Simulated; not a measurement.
# RbCl: computed DOS

```cif
data_structure
_symmetry_space_group_name_H-M 'F-43m'
_symmetry_Int_Tables_number 216
_cell_length_a 7.4106
_cell_length_b 7.4106
_cell_length_c 7.4106
_cell_angle_alpha 90.000
_cell_angle_beta 90.000
_cell_angle_gamma 90.000
_cell_volume 406.97
loop_
_atom_site_label
_atom_site_type_symbol
_atom_site_symmetry_multiplicity
_atom_site_Wyckoff_symbol
_atom_site_fract_x
_atom_site_fract_y
_atom_site_fract_z
_atom_site_occupancy
Rb1 Rb 4 a 0.00000 0.00000 0.00000 1
Cl1 Cl 4 d 0.25000 0.25000 0.75000 1
```

The runs use the primitive cell with vectors (0.000, 3.705, 3.705), (3.705, 0.000, 3.705), (3.705, 3.705, 0.000) Å, to which the k mesh refers.

The structure is cubic, space group F-43m (No. 216). The conventional cell has a = 7.411 Å, b = 7.411 Å, c = 7.411 Å, α = 90.00°, β = 90.00°, γ = 90.00°. Around Rb (site symmetry -43m) lie 4 Cl at 3.21 Å. Around Cl (site symmetry -43m) lie 4 Rb at 3.21 Å.

The cell was built from the zincblende type and relaxed in the same program, and has space group F-43m; it needn't be a known or the stable phase.

Theory: DFT, PBE, all-electron LAPW, scalar-relativistic.

Settings: a Γ-centred 11×11×11 k mesh, Fermi–Dirac smearing of 0.05 eV, basis error target 0.5 meV/atom, no spin polarisation.

**Question.** Which of the resolved shells contributes most in the top eV of the valence band?

**Answer.** Cl 3p, with 96 % of all states there; Rb 5s follows with 2 %.

**Question.** Tabulate the density of states.

**Answer.** States per eV and cell, averaged over 0.6 eV, from -8.8 to 6.0 eV, with energies (bin centres) from the valence-band top; empty bins are left out. The partial columns, the largest 3 alone, are projections on Löwdin-orthogonalised atomic shells (those that the program's projection atoms carry: the occupied ones and, for some elements, an empty d or f shell; other empty shells have no column), summed over atoms of an element. Weights on diffuse s and p shells depend on that basis and aren't pure angular character.
```json
{"E (eV)": "-8.6", "total": "0.02", "Rb 4p": "0.02", "Cl 3p": "0.00", "Rb 5s": "0.00"}
{"E (eV)": "-8.0", "total": "9.98", "Rb 4p": "9.82", "Cl 3p": "0.08", "Rb 5s": "0.00"}
{"E (eV)": "-0.2", "total": "10.00", "Rb 4p": "0.08", "Cl 3p": "9.62", "Rb 5s": "0.20"}
{"E (eV)": "4.6", "total": "0.08", "Rb 4p": "0.00", "Cl 3p": "0.00", "Rb 5s": "0.07"}
{"E (eV)": "5.2", "total": "0.31", "Rb 4p": "0.00", "Cl 3p": "0.01", "Rb 5s": "0.26"}
{"E (eV)": "5.8", "total": "0.61", "Rb 4p": "0.00", "Cl 3p": "0.03", "Rb 5s": "0.50"}
```

Cost: the run behind this (2 atoms in its input) took 17 s of wall time on one thread (processor not recorded). The program was a development build.
